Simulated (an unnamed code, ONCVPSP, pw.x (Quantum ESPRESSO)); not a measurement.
# From atom to crystal: ONCV potential for tungsten (W)

ONCVPSP 4.0.1.1 (patched build) input, shortened (lines: element, Z, core and valence counts, functional; n l f; lmax; l rc ep ncon nbas qcut; lloc lpopt rc5 dvloc0; l nproj debl; icmod fcfact rcfact), PBE, scalar-relativistic:

```
  W 74.00   10    4        4      upf
    1    0    2.00
    2    0    2.00
    2    1    6.00
    3    0    2.00
    3    1    6.00
    3    2   10.00
    4    0    2.00
    4    1    6.00
    4    2   10.00
    4    3   14.00
    5    0    2.00
    5    1    6.00
    5    2    4.00
    6    0    2.00
    2
    0    1.45    0.00    4    9    7.60
    1    1.90    0.00    4    8    6.90
    2    2.50    0.00    4    8    7.40
    4    3    1.30    3.00
    0    2    1.90
    1    2    3.00
    2    2    3.90
    0    0.00    0.00
```

Atomic tests: cutoffs needed: 24 Ha and 27 Ha (the cutoffs (Ha) at which the residual kinetic energy of the hardest occupied pseudo-wave falls to 1 and 0.1 mHa per electron); ghost test: no bound ghost flagged; no localised positive-energy state flagged; largest excitation error: +2.4 meV (all-electron minus pseudo) for 5s2 5p6 5d3 6s0, out of 4 test configurations.

Crystal test: sc W in pw.x 7.5, no spin, 12³ k-points, Fermi–Dirac smearing 0.01 Ry, cutoffs 65/260 Ry. The reference is all-electron LAPW (unnamed code) with the same functional, mesh and smearing; V0 and B0 come from Birch–Murnaghan fits to the pressures at five volumes. Errors are pseudo minus all-electron; Δ is the rms difference of the E(V) curves that follow from these fits, minima aligned, over ±6 % about the mean V0. Mesh and smearing are coarse, so the numbers serve the comparison and aren't converged zero-temperature values; the lattice is a test structure that the element need not adopt.

All-electron: a0 = 2.638 Å (V0 = 18.36 Å³/atom), B0 = 216.4 GPa.

How far does the potential miss the all-electron equation of state?

mean pressure error (GPa): -2.05; a0 (Å): 2.629; a0 error (%): -0.33; B0 error (%): -0.1; Δ (meV/atom): 8.7.

```
V (Å³/atom)  P all-electron (GPa)  P pseudo (GPa)
     17.612                  9.79            7.27
     18.076                  3.46            1.21
     18.539                 -2.09           -4.11
     19.002                 -6.95           -8.77
     19.466                -11.21          -12.86
```

At the middle volume, how do free energy and pressure move when the wave cutoff is lowered (ecutrho kept at four times it)?

| cutoff (Ry) | shift of F (meV/atom) | shift of P (GPa) |
| --- | --- | --- |
| 29 | +3420.9 | -92.69 |
| 39 | +519.9 | -25.27 |
| 52 | +13.6 | -1.52 |

Input at the middle volume:

```
&control
  calculation='scf', prefix='x', pseudo_dir='./', outdir='./tmp', tstress=.true., disk_io='none'
/
&system
  ibrav=0, nat=1, ntyp=1, ecutwfc=65, ecutrho=260, nbnd=15,
  occupations='smearing', smearing='fd', degauss=0.01
/
&electrons
  conv_thr=1e-09, mixing_beta=0.4, electron_maxstep=70
/
ATOMIC_SPECIES
W 1.0 W.UPF
CELL_PARAMETERS angstrom
  2.64664343 0.00000000 0.00000000
  0.00000000 2.64664343 0.00000000
  0.00000000 0.00000000 2.64664343
ATOMIC_POSITIONS crystal
W 0.0000 0.0000 0.0000
K_POINTS automatic
12 12 12 0 0 0
```

```bash
pw.x < W.scf.in > W.scf.out
```

Lines of the output:

```
Message from routine setup:
     using ibrav=0 with symmetry is DISCOURAGED, use correct ibrav instead
     lattice parameter (alat)  =       5.0014  a.u.
     unit-cell volume          =     125.1074 (a.u.)^3
     number of electrons       =        14.00
     number of Kohn-Sham states=           15
     kinetic-energy cutoff     =      65.0000  Ry
     charge density cutoff     =     260.0000  Ry
     scf convergence threshold =      1.0E-09
     Exchange-correlation= PBE
     number of k points=    84  Fermi-Dirac smearing, width (Ry)=  0.0100
     iteration #  1     ecut=    65.00 Ry     beta= 0.40
     total energy              =    -136.96488605 Ry
     estimated scf accuracy    <       0.02247807 Ry
     iteration #  2     ecut=    65.00 Ry     beta= 0.40
     total energy              =    -136.96547063 Ry
     estimated scf accuracy    <       0.00482851 Ry
     iteration #  3     ecut=    65.00 Ry     beta= 0.40
     total energy              =    -136.96575791 Ry
     estimated scf accuracy    <       0.00046870 Ry
     iteration #  4     ecut=    65.00 Ry     beta= 0.40
     total energy              =    -136.96577405 Ry
     estimated scf accuracy    <       0.00000234 Ry
     iteration #  5     ecut=    65.00 Ry     beta= 0.40
     total energy              =    -136.96577441 Ry
     estimated scf accuracy    <       0.00000034 Ry
     iteration #  6     ecut=    65.00 Ry     beta= 0.40
     total energy              =    -136.96577445 Ry
     estimated scf accuracy    <       0.00000004 Ry
     iteration #  7     ecut=    65.00 Ry     beta= 0.40
     total energy              =    -136.96577445 Ry
     estimated scf accuracy    <          9.0E-09 Ry
     iteration #  8     ecut=    65.00 Ry     beta= 0.40
     the Fermi energy is    18.6018 ev
!    total energy              =    -136.96577445 Ry
     estimated scf accuracy    <          7.4E-12 Ry
     smearing contrib. (-TS)   =      -0.00276251 Ry
     The total energy is F=E-TS. E is the sum of the following terms:
     one-electron contribution =     -31.04274143 Ry
     hartree contribution      =      20.55693001 Ry
     xc contribution           =     -15.28696713 Ry
     ewald contribution        =    -111.19023339 Ry
     convergence has been achieved in   8 iterations
          total   stress  (Ry/bohr**3)                   (kbar)     P=      -41.10
     Message from routine punch:
     Nothing written, as per user request (disk_io='none')
```

The run at the middle volume (84 k-points, 8 iterations) took about 19 s on one core of a shared host (Neoverse-N1, 64 threads, 124 GiB, load 48).
